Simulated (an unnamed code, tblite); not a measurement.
## A script for SiGe (GFN1-xTB)

These are simulated results from tblite 0.8.0, not measurements. The cell was built from a prototype and was relaxed with r2SCAN in plane waves (unnamed code). Not every such cell is a known phase. All runs are without spin polarisation.

Space group Pmma (No. 51), orthorhombic; a = 3.925 Å, b = 3.931 Å, c = 5.537 Å in the conventional setting, 21.36 Å³ an atom. Around Si lie 2 Si at 2.37 Å and 2 Ge at 2.40 Å; around Ge lie 2 Si at 2.40 Å and 2 Ge at 2.44 Å.

tblite solves periodic systems at the zone centre alone, so the script builds a cluster of 3×3×2 conventional cells (72 atoms), which folds in a coarse mesh of k points.

The script, run.py:

```python
import json
from ase import Atoms
from ase.build import make_supercell
from ase.units import Bohr, GPa, Hartree
from tblite.interface import Calculator

atoms = Atoms(['Si', 'Si', 'Ge', 'Ge'],
              cell=[[3.92528136, 0.0, 0.0], [0.0, 3.93058862, 0.0], [0.0, 0.0, 5.53685646]],
              scaled_positions=[[0.75, 0.0, 0.879987731], [0.25, 0.0, 0.120012269], [0.25, 0.5, 0.369383684], [0.75, 0.5, 0.630616316]],
              pbc=True)
cluster = make_supercell(atoms, [[3, 0, 0], [0, 3, 0], [0, 0, 2]])
calc = Calculator('GFN1-xTB', cluster.numbers, cluster.positions / Bohr, lattice=cluster.cell[:] / Bohr, periodic=cluster.pbc)
calc.set('temperature', 0.02 / Hartree)
calc.set('max-iter', 150)
res = calc.singlepoint()
levels = res.get('orbital-energies') * Hartree
nv = round(res.get('orbital-occupations').sum() / 2)
cells = len(cluster) // len(atoms)
out = {'energy_per_cell': res.get('energy') * Hartree / cells, 'homo': levels[nv - 1], 'lumo': levels[nv],
       'stress': (-res.get('virial') * Hartree / cluster.get_volume() / GPa).tolist(), 'charges': res.get('charges')[:len(atoms)].tolist(), 'electrons': 2 * nv / cells}
json.dump(out, open('results.json', 'w'))
for key, value in out.items():
    print(key, value)
```

Command: `python run.py`.

Output:

```
------------------------------------------------------------
  cycle        total energy    energy error   density error
------------------------------------------------------------
      1     -117.4919045788  -1.1782663E+02   4.7413388E-01
      2     -81.78464719647   3.5707257E+01   9.1999432E-01
      3     -126.6786200545  -4.4893973E+01   2.2906887E-01
      4     -127.1154275029  -4.3680745E-01   4.9584932E-02
      5     -127.1111509747   4.2765282E-03   1.2939841E-02
      6     -127.0560950922   5.5055883E-02   2.1875517E-02
      7     -127.1212976049  -6.5202513E-02   6.3269935E-03
      8     -127.1116298796   9.6677253E-03   9.1439381E-03
      9     -127.1223917834  -1.0761904E-02   1.4728637E-03
     10     -127.1224166802  -2.4896739E-05   1.2659519E-03
     11     -127.1225061786  -8.9498473E-05   7.4795983E-04
     12     -127.1225181007  -1.1922080E-05   5.8669636E-04
     13     -127.1225214532  -3.3524455E-06   4.6940867E-04
     14     -127.1225244489  -2.9957659E-06   2.7201385E-04
     15     -127.1225268094  -2.3604468E-06   5.8850949E-05
     16     -127.1225269754  -1.6603930E-07   2.6140270E-05
     17     -127.1225270390  -6.3600766E-08   9.4553490E-06
------------------------------------------------------------

energy_per_cell -192.17667531397302
homo -6.71729356710152
lumo -6.70658786543734
stress [[9.608075093161714, 2.3529707880782595e-16, -9.752827392572303e-07], [2.388291115443652e-16, 10.062449856440264, -9.329301702964949e-15], [-9.752827391517724e-07, -9.330701207177152e-15, 4.758189988486208]]
charges [0.08142448095898092, 0.08140503616189942, -0.08147502504361664, -0.08148537141506601]
electrons 16.0
```

The cycle table is in hartree for the whole cluster, and the lines after it are in eV (the energy for one cell). The printed stress is in GPa and positive in compression, and the pressure is its mean diagonal.

GFN1-xTB gives a level spacing of 0.01 eV, too small to call a gap. On the same cell, plane-wave PBE (unnamed code, 6×6×6 k points and the special points) gives a gap of 0.37 eV and r2SCAN a gap of 0.61 eV; on shared hosts these took about 2.2 and 5.4 core-seconds on the 4-atom cell. Semilocal gaps usually lie below measured ones.

The same script was run on cells scaled at fixed shape and fractional coordinates:

| volume (Å³/atom) | energy (meV/atom) | pressure (GPa, positive in compression) | gap (eV) |
| --- | --- | --- | --- |
| 18.79 | 273.4 | 28.52 | 0.04 |
| 20.08 | 96.3 | 16.47 | 0.05 |
| 21.36 | 0.0 | 8.14 | 0.01 |
| 22.64 | -40.4 | 2.28 | 0.08 |
| 23.92 | -40.9 | -1.87 | 0.15 |

A Birch-Murnaghan fit puts the minimum at 23.29 Å³/atom, 9.0 % above the given cell, with a bulk modulus of 74.5 GPa at fixed shape.

xTB was fitted mostly to molecules, and a small cluster samples few k points, so gaps, pressures and kinks along a curve can be far from a solid's.

Spin-orbit coupling is left out.
